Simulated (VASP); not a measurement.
ZrSe2 (1T (CdI2) bulk): one PBEsol single-point calculation in two programs

```yaml
crystal:
  lattice:
    - [3.78811, 0.00000, 0.00000]
    - [-1.89406, 3.28060, 0.00000]
    - [0.00000, 0.00000, 6.18006]
  atoms:
    - { symbol: Zr, position: [0.00000, 0.00000, 0.00000] }
    - { symbol: Se, position: [0.33333, 0.66667, 0.25381] }
    - { symbol: Se, position: [0.66667, 0.33333, 0.74619] }
```

The two codes use different PAW datasets and cutoffs. VASP's cell holds 24 valence electrons and the unnamed code's 44. The unnamed code's stress includes a Pulay correction; VASP's doesn't.

Cutoffs: 520 eV in VASP, 420 eV in the unnamed code. k meshes: 12×12×4 and 12×12×4.

```tsv
	VASP	unnamed code
gap between bands v and c	0.25 eV	0.25 eV
least direct gap	1.01 eV	1.01 eV
pressure	-1.6 GPa	-1.7 GPa
largest force	0.05 eV/Å	0.07 eV/Å
```

Band v is the last that the valence electrons fill when counted band by band, and c is the next. Levels in eV from the top of v, the unnamed code:

```json
{"point": "Γ", "v−1": "-0.04", "v": "0.00", "c": "1.01", "c+1": "1.01"}
{"point": "M", "v−1": "-2.22", "v": "-1.38", "c": "0.46", "c+1": "2.50"}
{"point": "K", "v−1": "-2.36", "v": "-1.78", "c": "1.69", "c+1": "2.56"}
{"point": "A", "v−1": "-0.23", "v": "-0.23", "c": "0.98", "c+1": "0.98"}
{"point": "L", "v−1": "-1.03", "v": "-1.00", "c": "0.25", "c+1": "2.50"}
{"point": "H", "v−1": "-2.04", "v": "-2.04", "c": "1.75", "c+1": "2.11"}
```

VASP:

| point | v−1 | v | c | c+1 |
| --- | --- | --- | --- | --- |
| Γ | -0.05 | 0.00 | 1.01 | 1.01 |
| M | -2.23 | -1.38 | 0.46 | 2.50 |
| K | -2.37 | -1.79 | 1.68 | 2.56 |
| A | -0.23 | -0.23 | 0.98 | 0.98 |
| L | -1.03 | -1.00 | 0.25 | 2.50 |
| H | -2.04 | -2.04 | 1.74 | 2.11 |

Forces (eV/Å), VASP:

```tsv
atom	Fx	Fy	Fz
Zr	0.000	0.000	0.000
Se	0.000	0.000	-0.046
Se	0.000	0.000	0.046
```

unnamed code:

```csv
atom,Fx,Fy,Fz
Zr,0.000,0.000,0.000
Se,0.000,0.000,-0.072
Se,0.000,0.000,0.072
```

Time and hardware: the PBEsol single point behind this (3 atoms in its input) took 35 s on one MPI rank of Intel Xeon 6975P-C. The command was `mpirun -np 1 vasp_std`. The host was shared, so the time is rough.
